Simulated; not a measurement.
Runs of the program on TiAs. Symmetry: Pm-3m, No. 221, cubic system. Conventional cell: a = 3.195 Å, b = 3.195 Å, c = 3.195 Å, α = 90.00°, β = 90.00°, γ = 90.00°. Ti (site symmetry m-3m) is surrounded by 8 As at 2.77 Å. As (site symmetry m-3m) is surrounded by 8 Ti at 2.77 Å. The cell was built by a generator and needn't be a form met in nature.

| task | level | spin | cell | cutoff (eV) | points for each segment of the path | gap on the mesh (eV) | pressure (GPa) | relaxed volume (Å³/atom) |
| --- | --- | --- | --- | --- | --- | --- | --- | --- |
| single point | PBE0 | SOC, no magnetisation | as given | 420 | - | none | -3.5 | - |
| relaxation of cell and atoms | PBEsol0 | off | relaxed | 420 | - | none | 0.0 | 15.47 |
| single point | PBEsol0 | off | as given | 420 | - | none | -7.0 | - |
| single point | r2SCAN0 | off | as given | 500 | - | none | -4.2 | - |
| band structure | HSEsol | off | as given | 420 | 4 | none | -6.5 | - |
| single point | PBE0 | off | as given | 420 | - | none | -3.5 | - |
| relaxation of cell and atoms | PBE0 | off | relaxed | 420 | - | none | 0.0 | 15.87 |
| single point | B3LYP | off | as given | 420 | - | none | 2.3 | - |
| band structure | HSE03 | off | as given | 420 | 4 | none | (b) | - |
| relaxation of cell and atoms | HSEsol | off | relaxed | 420 | - | none | 0.0 | (a) |
| relaxation of cell and atoms | HSE06 | off | relaxed | 420 | - | none | 0.0 | 15.93 |
| relaxation of cell and atoms | HSE03 | off | relaxed | 420 | - | none | 0.0 | 15.99 |

Alike in all rows: potentials or basis built-in PAW; k mesh 4 × 4 × 4; smearing fermi-dirac 0.05 eV; the mesh is coarse, so values aren't converged.

Question: Fill in the values left out.

Answer: (a) 15.52; (b) -2.5.

Caveats: all runs use coarse meshes; the PAW data sets come from PBE, with cores solved anew for the run's functional, which leaves a small shift of forces and pressure; the thresholds are loose for stress (some runs); the plane-wave basis is chosen anew once the cell has moved, so the energies of steps on either side of that aren't comparable (some runs).

A k mesh can miss the band edges, and rows without SOC leave out spin-orbit coupling on As.

A gap of «none» marks a metal or a gap under the smearing width.

Time and hardware: 12 timed runs behind this (inputs of 2 atoms) took 10 to 85 s of wall time each (median 33 s), on 2 threads of various AMD EPYC, Arm Neoverse and Intel Xeon processors, plus one NVIDIA H100 GPU for 9 of the runs. Of these: r2SCAN0 single point, 10 s on one NVIDIA H100 GPU, with 2 threads; B3LYP single point, 19 s on one NVIDIA H100 GPU, with 2 threads; HSE03 cell relaxation, 41 s on one NVIDIA H100 GPU, with 2 threads; PBE0 cell relaxation, 85 s on 2 threads. Each time covers all that its run computed. The hosts were shared with other jobs. The program was a development build.
